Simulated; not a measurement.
ZrSn2S3: competing structures

Theory: DFT PBE, scalar-relativistic, plane waves, PAW. All cells share a 420 eV cutoff and Γ-centred k meshes spaced at most about 0.3 Å⁻¹ (about 0.25 or finer for metals, 2π included). Spin is collinear in cells that carry moments; the others ran without spin or lost their moments.

The zero of energy is the elements' standard structures at the same level; no fitted shifts are applied. The references include grey tin.

All energies are static (0 K, no zero-point motion). Larger cells and other orderings weren't all tried, so the list isn't exhaustive. Weakly bound directions are ill-defined at this level, which has no dispersion term (P-3m1), and this can change margins and order among such cells. The reference form of S is held partly by dispersion forces, which this level lacks. The magnetic state reached may not be the lowest.

Invented guesses were relaxed alike, and ends that match in structure, energy and magnetic state were merged. ΔE counts from the first row. Coordination counts S atoms around Sn and Zr (those within 1.25 times the shortest such distance or 1.15 times the sum of covalent radii, 1.27 where that leaves under three; a plus sign parts nearer from farther groups; the shortest distance is added where it exceeds 1.18 times the sum of covalent radii). The ends were matched against large subsets of the Crystallography Open Database and the Materials Project, so a missing match doesn't prove that a structure is unreported.

| # | reached from | type and space group | atoms | Å³/atom | coordination | ΔE (meV/atom) | gap on mesh (eV) | moments | in databases |
| --- | --- | --- | --- | --- | --- | --- | --- | --- | --- |
| 1 | InSn2Te3 type (P-3m1) | P-3m1 (No. 164) | 6 | 23.9 | Zr 6, Sn 3 | 0 | 0.00 | none | no match |
| 2 | Li3Tl2Cd type (P4/mmm) | P4/mmm (No. 123) | 6 | 20.5 | Zr 8, Sn 4+4 from 2.9 Å | 183 | 0.00 | none | no match |
| 3 | Sc2AlCo3 type (R-3m) | R-3m (No. 166) | 6 | 24.0 | Zr 6, Sn 3 | 222 | 0.00 | none | no match |
| 4 | random cell | I4/mmm (No. 139) | 6 | 25.8 | Zr 2, Sn 4 | 1065 | 0.00 | none | no match |
| 5 | DyB2Ir3 type (P6/mmm) | P6/mmm (No. 191) | 6 | 25.5 | Zr 12 from 3.9 Å, Sn 6 | 1179 | 0.00 | parallel, 1.5 μB | no match |
| 6 | RbAu3Se2 type (P-3m1), changed on relaxing | P6/mmm (No. 191) | 6 | 23.0 | Zr 12 from 3.9 Å, Sn 6 from 3.2 Å | 1347 | 0.00 | none | no match |

The lowest: Space group P-3m1 (No. 164), trigonal, a = 3.607 Å, c = 12.740 Å. Zr has 6 S at 2.58 Å; around Sn lie 3 S at 2.84 Å; around S on a site of symmetry 3m lie 3 Zr at 2.58 Å; S on a site of symmetry -3m has 6 Sn at 2.84 Å and 6 S at 3.61 Å. Its energy over the elements is −0.83 eV/atom. It lies below the elements, which doesn't yet make it stable against other compounds or structures. An observed structure of this formula, if there is one, may be missing.

```cif
data_structure
_symmetry_space_group_name_H-M 'P-3m1'
_symmetry_Int_Tables_number 164
_cell_length_a 3.6068
_cell_length_b 3.6068
_cell_length_c 12.7403
_cell_angle_alpha 90.000
_cell_angle_beta 90.000
_cell_angle_gamma 120.000
_cell_volume 143.54
loop_
_atom_site_label
_atom_site_type_symbol
_atom_site_symmetry_multiplicity
_atom_site_Wyckoff_symbol
_atom_site_fract_x
_atom_site_fract_y
_atom_site_fract_z
_atom_site_occupancy
Zr1 Zr 1 a 0.00000 0.00000 0.00000 1
Sn1 Sn 2 d 0.33333 0.66667 0.65162 1
S1 S 2 d 0.33333 0.66667 0.11954 1
S2 S 1 b 0.00000 0.00000 0.50000 1
```

The second: Space group P4/mmm (No. 123), tetragonal, a = 3.354 Å, c = 10.923 Å. Zr is surrounded by 8 S at 2.78 Å, 4 Zr at 3.35 Å and 2 Sn at 3.72 Å; Sn has 4 S at 2.94 Å, 4 S at 3.29 Å, 5 Sn at 3.35–3.48 Å and 1 Zr at 3.72 Å; around S on a site of symmetry 4mm lie 4 Zr at 2.78 Å, 1 S at 2.89 Å, 4 Sn at 3.29 Å and 4 S at 3.35 Å; S on a site of symmetry 4/mmm is surrounded by 8 Sn at 2.94 Å and 4 S at 3.35 Å. Counting S atoms around Sn and Zr, the first has Zr 6, Sn 3 and the second has Zr 8, Sn 4+4 from 2.9 Å. Cells relaxed within their symmetry can be saddle points. Some types were kept out of the candidates beforehand, so the set may lack a known form.
